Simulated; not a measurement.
**Zn₃GeN polymorphs, one row open**

Method: DFT PBE, scalar-relativistic, plane waves, PAW. All cells share a 420 eV cutoff and Γ-centred k meshes spaced at most about 0.3 Å⁻¹ (about 0.25 or finer for metals, 2π included). No spin polarisation.

All energies are static (0 K, no zero-point motion). Rows are sorted by volume; energies count from the lowest form computed. Coordination counts Ge or N atoms around Zn (for each partner element, those within 1.25 times its shortest distance or 1.15 times the sum of covalent radii, where it is the nearest in units of that sum or under 1.3; the shortest distance is added where it is long for a bond; a slash parts the counts of unlike sites). The table shows 5 of 6 forms computed.

```csv
row,form,source,atoms,coordination,V (Å³/atom),gap on mesh (eV),ΔE (meV/atom)
1,"antiperovskite type, Pm-3m",invented,5,Zn 6,14.7,0,206
2,P4mm,invented,5,Zn 4/5,15.9,0,0
3,P-6m2,invented,5,Zn 3/3 from 2.9 Å,16.1,0,661
4,P4/mmm,invented,5,Zn 1/4,16.6,0,?
5,P6/mmm,invented,5,Zn 2,18.2,0,463
```

The cell of row 4:

```cif
data_structure
_symmetry_space_group_name_H-M 'P4/mmm'
_symmetry_Int_Tables_number 123
_cell_length_a 3.3716
_cell_length_b 3.3716
_cell_length_c 7.2987
_cell_angle_alpha 90.000
_cell_angle_beta 90.000
_cell_angle_gamma 90.000
_cell_volume 82.97
loop_
_atom_site_label
_atom_site_type_symbol
_atom_site_symmetry_multiplicity
_atom_site_Wyckoff_symbol
_atom_site_fract_x
_atom_site_fract_y
_atom_site_fract_z
_atom_site_occupancy
Zn1 Zn 2 h 0.50000 0.50000 0.65869 1
Zn2 Zn 1 a 0.00000 0.00000 0.00000 1
Ge1 Ge 1 c 0.50000 0.50000 0.00000 1
N1 N 1 b 0.00000 0.00000 0.50000 1
```

Question: Estimate the missing energy, and say where the row ranks.

Answer: 0.67 eV/atom, which puts it level, within the accuracy, with row 3, the highest in the table. Counting Ge or N atoms around Zn, row 4 has Zn 1/4 and the lowest form (row 2) has Zn 4/5.

An observed structure of this formula, if there is one, may be missing.

For metals, differences of a few meV/atom aren't resolved. Cells relaxed within their symmetry can be saddle points. Some types were kept out of the candidates beforehand, so the set may lack a known form.
